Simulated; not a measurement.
GaSe2 polymorphs, one row open

All numbers below come from DFT PBE, scalar-relativistic, plane waves, PAW. Settings: cutoff 420 eV, Γ-centred meshes spaced at most about 0.3 Å⁻¹, and about 0.25 Å⁻¹ or finer for metals (2π included), Gaussian smearing. No spin polarisation.

These are static total energies at zero pressure. Rows are sorted by volume; energies count from the lowest form computed. Coordination counts Se atoms around Ga (those within 1.25 times the shortest such distance or 1.15 times the sum of covalent radii, 1.27 where that leaves under three; a plus sign parts nearer from farther groups; the shortest distance is added where it exceeds 1.18 times the sum of covalent radii).

| row | form | source | atoms | coordination | V (Å³/atom) | gap on mesh (eV) | ΔE (meV/atom) |
| --- | --- | --- | --- | --- | --- | --- | --- |
| 1 | fluorite type, Fm-3m | invented | 3 | Ga 8 | 22.9 | 0 | 367 |
| 2 | Fd-3m | invented | 6 | Ga 12 from 3.4 Å | 23.9 | 0 | ? |
| 3 | F-43m | invented | 3 | Ga 4+6 from 2.9 Å | 24.8 | 0 | 472 |
| 4 | P-3m1 | invented | 3 | Ga 6 | 26.5 | 0 | 0 |
| 5 | P-6m2 | invented | 3 | Ga 6 | 38.6 | 0 | 184 |

The cell of row 2:

```
CELL_PARAMETERS angstrom
0.00000 4.15473 4.15473
4.15473 0.00000 4.15473
4.15473 4.15473 0.00000
ATOMIC_POSITIONS crystal
Ga 0.00000 0.00000 0.00000
Ga 0.25000 0.25000 0.25000
Se 0.62500 0.62500 0.62500
Se 0.12500 0.62500 0.62500
Se 0.62500 0.12500 0.62500
Se 0.62500 0.62500 0.12500
```

Problem. Estimate the missing energy, and say where the row ranks.

Solution. 0.48 eV/atom, which puts it above row 3, the highest in the table. Counting Se atoms around Ga, row 2 has Ga 12 from 3.4 Å and the lowest form (row 4) has Ga 6.

An observed structure of this formula, if there is one, may be missing.

The k mesh leaves some 4 meV/atom of noise in the energy of each metallic cell. Weakly bound directions are ill-defined at this level, which has no dispersion term (P-3m1, P-6m2), and this can change margins and order among such cells. In P-3m1, P-6m2, Fm-3m, F-43m an odd number of electrons in the primitive cell allows no gap without spin; a larger cell or a magnetic state could open one. Cells relaxed within their symmetry can be saddle points. Some types were kept out of the candidates beforehand, so the set may lack a known form.
